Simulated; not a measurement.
# ZrCl: the cost of one run

Method: DFT PBE, scalar-relativistic, plane waves, PAW.

### Step 1. The structure to begin with

Symmetry: R-3m, No. 166, trigonal system. The conventional cell has a = 3.447 Å, b = 3.447 Å, c = 29.819 Å, α = 90.00°, β = 90.00°, γ = 120.00°. Around Zr (site symmetry 3m) lie 3 Cl at 2.64 Å. Cl (site symmetry 3m) has 3 Zr at 2.64 Å as nearest neighbours.

Coordinates:

```cif
data_structure
_symmetry_space_group_name_H-M 'P 1'
_symmetry_Int_Tables_number 1
_cell_length_a 10.1371
_cell_length_b 10.1371
_cell_length_c 10.1371
_cell_angle_alpha 19.579
_cell_angle_beta 19.579
_cell_angle_gamma 19.579
_cell_volume 102.29
loop_
_atom_site_label
_atom_site_type_symbol
_atom_site_fract_x
_atom_site_fract_y
_atom_site_fract_z
_atom_site_occupancy
Zr1 Zr 0.12679 0.12679 0.12679 1
Zr2 Zr 0.87321 0.87321 0.87321 1
Cl1 Cl 0.40181 0.40181 0.40181 1
Cl2 Cl 0.59819 0.59819 0.59819 1
```

This cell was relaxed beforehand with the same method: volume 25.57 Å³/atom, gap on the mesh none (metal).

### Step 2. The cell as listed, for comparison

Contents of input.yaml:

```yaml
crystal:
  lattice:
    - [1.705, 0.984382209, 8.8866666667]
    - [-1.705, 0.984382209, 8.8866666667]
    - [0.0, -1.9687644179, 8.8866666667]
  atoms:
    - { symbol: Zr, position: [0.1276, 0.1276, 0.1276] }
    - { symbol: Zr, position: [0.8724, 0.8724, 0.8724] }
    - { symbol: Cl, position: [0.3708, 0.3708, 0.3708] }
    - { symbol: Cl, position: [0.6292, 0.6292, 0.6292] }
basis:
  ecutwfc: 420
kpoints:
  mp_grid: { grid: [15, 15, 15] }
hamiltonian:
  xc: pbe
scf:
  occupations: { method: gaussian, width: 0.1 }
output:
  forces: true
  stress: true
  eigenvalues: true
  populations: true
```

Command:

```
dft run input.yaml --threads 1 --pin off --max-ram 2560MiB --backend cpu --events-out ev --progress --plain --runs-dir out
```

**Question.** How long does this run take on 1 thread of Arm Neoverse N1, shared host, and how much memory does it need?

About 86 s, with a peak of 0.78 GiB.
